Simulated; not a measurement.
## Relaxing BeMo3

Method: DFT PBE, scalar-relativistic, plane waves, PAW. Cutoff 420 eV, Γ-centred k mesh, Gaussian smearing, no spin polarisation in the final step.

The start puts BeMo3 on the Ni3Sn (D0_19) structure type (P6_3/mmc, No. 194), with Be in place of Sn, Mo in place of Ni, at a guessed volume.

```
CELL_PARAMETERS angstrom
5.49495 0.00000 0.00000
-2.74748 4.75877 0.00000
0.00000 0.00000 4.41055
ATOMIC_POSITIONS crystal
Be 0.33333 0.66667 0.25000
Be 0.66667 0.33333 0.75000
Mo 0.83300 0.66600 0.25000
Mo 0.16700 0.83300 0.75000
Mo 0.33400 0.16700 0.25000
Mo 0.16700 0.33400 0.75000
Mo 0.83300 0.16700 0.25000
Mo 0.66600 0.83300 0.75000
```

Cell and atoms relax at zero pressure; the relaxation can't lower the symmetry of the start. After a coarse first stage the cell is made exact in the group found at 0.06 Å.

Energies over the elements count from the elements' standard structures at the same level, with no empirical corrections.

Problem. Describe the relaxed structure.

Solution. It keeps P6_3/mmc (No. 194). The result has the Ni3Sn (D0_19) structure. Conventional cell: a = 5.405 Å, c = 4.527 Å. Be is coordinated by 12 Mo at 2.70–2.76 Å; Mo is coordinated by 8 Mo at 2.67–2.74 Å and 4 Be at 2.70–2.76 Å.

Space group P6_3/mmc (No. 194). a = 5.405 Å, b = 5.405 Å, c = 4.527 Å, α = 90.00°, β = 90.00°, γ = 120.00°
```csv
atom,site,symmetry,x,y,z
Be,2c,-6m2,0.3333,0.6667,0.2500
Mo,6h,mm2,0.8355,0.6710,0.2500
```

Problem. What are its volume, energy, density and gap?

Solution. The volume per atom is 14.31 Å³. The density is 8.61 g/cm³, the energy over the elements is 0.19 eV/atom and the gap on the 12×12×8 mesh is 0 eV (a metal).

The final run used a 12×12×8 mesh on its 8-atom cell and 0.10 eV smearing. For metals, differences of a few meV/atom aren't resolved. A structure relaxed within its symmetry needn't be a true minimum.

Cost: 3 runs of about 1.9 core-minutes in all, on Intel Xeon 6975P-C (Granite Rapids) (shared hosts).